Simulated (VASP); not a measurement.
The system is Mn3B4.

```xyz
14
Lattice="2.9674 0.0000 0.0000 -1.4837 2.5699 0.0000 0.0000 0.0000 15.2313" Properties=species:S:1:pos:R:3 pbc="T T T"
Mn    0.0000    1.7132    3.8078
Mn    0.0000    1.7132    1.0329
Mn    0.0000    1.7132    6.5828
Mn    1.4837    0.8566    8.6485
Mn    1.4837    0.8566   11.4235
Mn    1.4837    0.8566   14.1984
B     0.0000    0.0000    5.3018
B     1.4837    0.8566    5.3066
B     0.0000    0.0000    2.3139
B     1.4837    0.8566    2.3090
B     0.0000    0.0000    9.9295
B     0.0000    1.7132    9.9246
B     0.0000    0.0000   12.9174
B     0.0000    1.7132   12.9223
```

The cell was built by a generator and needn't be a form met in nature.

| Item | Value |
| --- | --- |
| Program | VASP 6.6.1 |
| Task | relaxation of cell and atoms |
| Functional | PBE |
| Potentials or basis | VASP PAW PBE potentials, release 64 (Mn_pv, B) |
| Cutoff | 520 eV |
| k mesh | 12 × 12 × 2 |
| Occupations | gaussian, width 0.1 eV |
| Spin | no spin polarisation |

At the start: pressure -7.5 GPa; volume 8.30 Å³/atom.

Task: Where does the relaxation end?

Result: Over 12 steps the energy falls by 18.8 meV/atom and the volume is 8.12 Å³/atom (-2.2 %); space group P6_3/mmc (No. 194, to 0.05 Å).

The path:
```tsv
step	energy change (eV)	largest force (eV/Å)	pressure (GPa)	volume (Å³)
1	0.0000	1.2889	-7.46	116.15
2	-0.1035	0.6842	11.53	109.76
3	-0.2225	0.2686	2.87	112.34
4	-0.2578	0.1275	-0.29	113.80
5	-0.2589	0.1281	0.19	113.58
6	-0.2612	0.0715	-0.39	113.74
7	-0.2615	0.0739	-0.57	113.81
8	-0.2628	0.0386	0.02	113.59
9	-0.2629	0.0295	0.17	113.53
10	-0.2629	0.0282	0.17	113.52
11	-0.2631	0.0105	0.06	113.59
12	-0.2631	0.0059	0.01	113.62
```

Final structure:
```cif
data_structure
_symmetry_space_group_name_H-M 'P 1'
_symmetry_Int_Tables_number 1
_cell_length_a 2.9692
_cell_length_b 2.9692
_cell_length_c 14.8818
_cell_angle_alpha 90.000
_cell_angle_beta 90.000
_cell_angle_gamma 120.000
_cell_volume 113.62
loop_
_atom_site_label
_atom_site_type_symbol
_atom_site_fract_x
_atom_site_fract_y
_atom_site_fract_z
_atom_site_occupancy
Mn1 Mn 0.33333 0.66666 0.25000 1
Mn2 Mn 0.33333 0.66666 0.07139 1
Mn3 Mn 0.33333 0.66666 0.42861 1
Mn4 Mn 0.66667 0.33333 0.57139 1
Mn5 Mn 0.66667 0.33333 0.75000 1
Mn6 Mn 0.66667 0.33333 0.92861 1
B1 B 0.00000 0.00000 0.34677 1
B2 B 0.66667 0.33333 0.34865 1
B3 B 0.00000 0.00000 0.15323 1
B4 B 0.66667 0.33333 0.15135 1
B5 B 0.00000 0.00000 0.65323 1
B6 B 0.33333 0.66666 0.65135 1
B7 B 0.00000 0.00000 0.84677 1
B8 B 0.33333 0.66666 0.84865 1
```

Run time: the PBE cell relaxation behind this (14 atoms in its input) needed 13 min of wall time on 8 MPI ranks of Intel Xeon Platinum 8375C (Ice Lake). Command: `mpirun -np 8 vasp_std > vasp.out`. The host was shared with other jobs, which can slow a run.
